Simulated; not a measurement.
Crystal: B, diamond type, 2 atoms in the cell.

The calculation used r²SCAN, all-electron LAPW, point nucleus (development build).

k-mesh 14×14×14 Γ-centred; Fermi–Dirac smearing of 0.1 eV; no spin polarisation.

The fit to the energies gives V₀ = 8.326 Å³/atom (a₀ = 4.054 Å), B₀ = 180 GPa, B₀′ = 3.51.

Task: What pressure does the program print at V = 8.645 Å³/atom, and how far above the lowest computed point (V = 8.396 Å³/atom) does the energy lie?

Result: -6.33 GPa and 6.16 meV/atom. All points:

| V (Å³/atom) | a (Å) | E − E(min) (meV/atom) | P (GPa) |
| --- | --- | --- | --- |
| 7.647 | 3.9404 | 34.98 | 17.76 |
| 7.897 | 3.9827 | 13.15 | 10.46 |
| 8.146 | 4.0242 | 1.94 | 4.09 |
| 8.396 | 4.0649 | 0.00 | -1.47 |
| 8.645 | 4.1047 | 6.16 | -6.33 |

This cubic structure is a model: it isn't the usual form of the substance at ambient conditions, and such phases are metastable or hypothetical. The k-mesh is modest, so these values aren't fully converged in k.
